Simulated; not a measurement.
Method: DFT PBE, scalar-relativistic, plane waves, PAW. All cells share a 420 eV cutoff and Γ-centred k meshes spaced at most about 0.3 Å⁻¹ (about 0.25 or finer for metals, 2π included). No spin polarisation.

These are static total energies at zero pressure.

Compare these two cells of In3BiN2, each relaxed at this level.

A.

```
CELL_PARAMETERS angstrom
3.47794 0.00000 0.00000
0.00000 3.25397 5.37794
0.00000 -3.25397 5.37794
ATOMIC_POSITIONS crystal
In 0.50000 0.23201 0.23201
In 0.00000 0.23064 0.71950
In 0.00000 0.71950 0.23064
Bi 0.50000 0.76542 0.76542
N 0.00000 0.11257 0.11257
N 0.50000 0.43985 0.43985
```

B.

```
CELL_PARAMETERS angstrom
3.11520 -5.56488 0.00000
3.11520 5.56488 0.00000
0.00000 0.00000 6.35896
ATOMIC_POSITIONS crystal
In 0.00000 0.50000 0.00000
In 0.50000 0.00000 0.00000
In 0.00000 0.00000 0.50000
Bi 0.00000 0.00000 0.00000
N 0.54998 0.45002 0.50000
N 0.45002 0.54998 0.50000
```

Problem. Which is lower in energy, and by how much?

Solution. They are level within the accuracy (under 1 meV/atom apart). A has space group Amm2 (No. 38), 20.3 Å³/atom and no gap on its mesh; B has space group Cmmm (No. 65), 36.7 Å³/atom and no gap. Counting N atoms around Bi and In (those within 1.25 times the shortest such distance or 1.15 times the sum of covalent radii; the shortest distance is added where it is long for a bond; a slash parts the counts of unlike sites), A has In 3, Bi 9 from 3.5 Å and B has In 4 from 3.2 Å/4+4 from 4.2 Å, Bi 8 from 4.5 Å. B holds N–N pairs as short as in free N₂ molecules (shortest 1.11 Å); in A the shortest N–N distance is 3.48 Å. Even the lower one lies +0.38 eV/atom against the reference forms of the elements (uncorrected), so neither is stable at this level. In A, In on a site of symmetry mm2 is surrounded by 3 N at 2.16–2.24 Å and 2 Bi at 3.27 Å; around Bi lie 6 In at 3.27–3.30 Å, 2 Bi at 3.48 Å, 1 N at 3.50 Å and 2 N at 3.76 Å; N on its first site is surrounded by 4 In at 2.16–2.23 Å; 2 more sites not described. In B, around In on a site of symmetry 2/m lie 2 In at 3.12 Å and 2 Bi at 3.19 Å; around Bi lie 6 In at 3.18–3.19 Å; N is surrounded by 1 N at 1.11 Å and 2 In at 3.16 Å; 1 more site not described. Both come from invented guesses. The lowest form computed isn't among them: it has space group P1 (No. 1), 54.0 Å³/atom and lies 143 meV/atom below the best shown.

The k mesh leaves some 4 meV/atom of noise in the energy of each metallic cell. Spin–orbit coupling, which can matter for Bi, is left out. Cells relaxed within their symmetry can be saddle points. Some candidate types were left out of the draw beforehand, so a known form may be missing.
